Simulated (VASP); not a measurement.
# Settings for InSe: self-consistent run

InSe, sheet, 4 atoms in the cell. AM05; PAW potentials Se, In_d (PBE set). VASP 6.6.1.

Wanted: energy within 1 meV/atom.

What the run is for: comparing ways to reach the ground state.

POSCAR:
```
InSe
1.0
    4.0000000001      0.0000000000      0.0000000000
    2.0000000000      3.4641016152      0.0000000000
    0.0000000000      0.0000000000     21.3577120000
Se In
2 2
Direct
    0.0000000000      0.0000000000      0.6254280421
    0.0000000000      0.0000000000      0.3745719579
    0.6666666667      0.6666666667      0.4340455569
    0.6666666667      0.6666666667      0.5661125124
```

## Way to the ground state

| Way to the ground state | Energy less reference (meV/atom) | Time (s) |
|---|---|---|
| PBE orbitals, then all bands at once (ALGO All, ISEARCH 1) (time of both runs) | 0.0 | 223 |
| plain run (ALGO Normal) | crashed | 115 |
| PBE orbitals, then ALGO Normal | crashed | 132 |
| ALGO Fast | no result | 288 |
| all bands at once from scratch | 0.0 | 273 |
| PBE orbitals, then damped steps (TIME 0.2) (time of both runs) | no result | 200 |
| PBE orbitals, then damped steps (TIME 0.5) (time of both runs) | no result | 197 |
| linear mixing | no result | 235 |
| slow linear mixing | crashed | 63 |
| more empty bands | crashed | 138 |

Chosen: PBE orbitals, then all bands at once (ALGO All, ISEARCH 1) (time of both runs); no other choice that stays within the tolerance saves 30 % of the time.

VASP's message at the runs that stop: ERROR FEXCP: supplied Exchange-correletion table is too small, maximal index : 4043.

VASP's message at the runs that stop: EDDAV: Call to ZHEGV failed. Returncode = 12 2 14.

## The input

INCAR.step1:
```
LDIPOL = T ; IDIPOL = 3
DIPOL = 0.5 0.5 0.500 ; ISMEAR = 0
SIGMA = 0.03 ; LWAVE = T
LCHARG = T ; ISIF = 0
NELM = 100 ; ALGO = Normal
PREC = Accurate ; LASPH = T
LREAL = F ; EDIFF = 1E-5
GGA_COMPAT = F ; ENCUT = 400
EFERMI = MIDGAP ; NELMDL = -8
GGA = PE
```

INCAR.step2, as INCAR.step1 but for:
```
- LWAVE = T
- LCHARG = T
- ALGO = Normal
- EDIFF = 1E-5
- GGA = PE
+ GGA = AM
+ LWAVE = F
+ LCHARG = F
+ ALGO = All
+ EDIFF = 1E-6
+ ISTART = 1
+ ISEARCH = 1
```

KPOINTS:
```
k-points
0
Gamma
  5 5 1
```

Commands (each step's output is kept before the next begins):
```
cat potpaw_PBE.64/Se/POTCAR potpaw_PBE.64/In_d/POTCAR > POTCAR
cp INCAR.step1 INCAR
mpirun -np 1 vasp_std > vasp.out
cp INCAR.step2 INCAR
mpirun -np 1 vasp_std > vasp.out
```

Limits: The sheet's bonds weren't relaxed.

The chosen input took VASP 6.6.1 223 s on 1 core (Intel Xeon Platinum 8488C (Sapphire Rapids)), a shared host.
